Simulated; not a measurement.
## Kick test of a cell of CsH

It was reached by relaxing an invented guess, and it needn't be the stable form of this composition.

The calculation used DFT PBE, scalar-relativistic, plane waves, PAW. Plane waves to 420 eV, a k mesh through Γ of 6×6×6 on the computed 4-atom cell and Gaussian smearing (0.02 eV); no spin polarisation.

The cell below (4 atoms, space group Cmcm (No. 63)) is relaxed within its symmetry.

```yaml
crystal:
  lattice:
    - [2.05424, -6.14710, 0.00000]
    - [2.05424, 6.14710, 0.00000]
    - [0.00000, 0.00000, 4.93993]
  atoms:
    - { symbol: Cs, position: [0.12293, 0.87707, 0.25000] }
    - { symbol: Cs, position: [0.87707, 0.12293, 0.75000] }
    - { symbol: H, position: [0.37889, 0.62111, 0.25000] }
    - { symbol: H, position: [0.62111, 0.37889, 0.75000] }
```

For the test a repeat of it with 8 atoms (edges 4.11, 6.48, 9.88 Å) was strained at random (σ = 1.5 % a component), the atoms were moved at random (σ = 0.15 Å), and all was relaxed again on a coarse 4×4×2 mesh (in the run’s order of axes) with 0.10 eV smearing, with no symmetry imposed.

Task: Does it come back?

Result: It doesn't return. The energy falls by 41 meV/atom on that mesh, the volume changes by 6.0 %, and the end has space group R-3m (No. 166) at a loose tolerance. Relaxed again on a 9×9×9 mesh with 0.02 eV smearing, the new structure lies 42 meV/atom below the first (mesh in the axes of the run's cell; the cell below is made exact in the group named). Space group Fm-3m (No. 225), cubic, a = 6.439 Å. Cs has 6 H at 3.22 Å; H is surrounded by 6 Cs at 3.22 Å.

```yaml
crystal:
  lattice:
    - [0.00000, 3.21943, 3.21943]
    - [3.21943, 0.00000, 3.21943]
    - [3.21943, 3.21943, 0.00000]
  atoms:
    - { symbol: Cs, position: [0.50000, 0.50000, 0.50000] }
    - { symbol: H, position: [0.00000, 0.00000, 0.00000] }
```

Wall time of the runs, where recorded: PBE single point (8 atoms), 3.5 s; PBE cell relaxation (3 runs, 2 to 8 atoms), 7.4 to 56 s each. They ran on one thread of Intel Xeon 6975P-C (Granite Rapids). Launch command: `dft run input.yaml --threads 1 --pin off --max-ram 2048MiB --backend cpu --events-out ev --progress --plain --runs-dir out`. The times give a sense of scale, and aren't a controlled comparison. The hosts were shared with other jobs. The program was a development build.
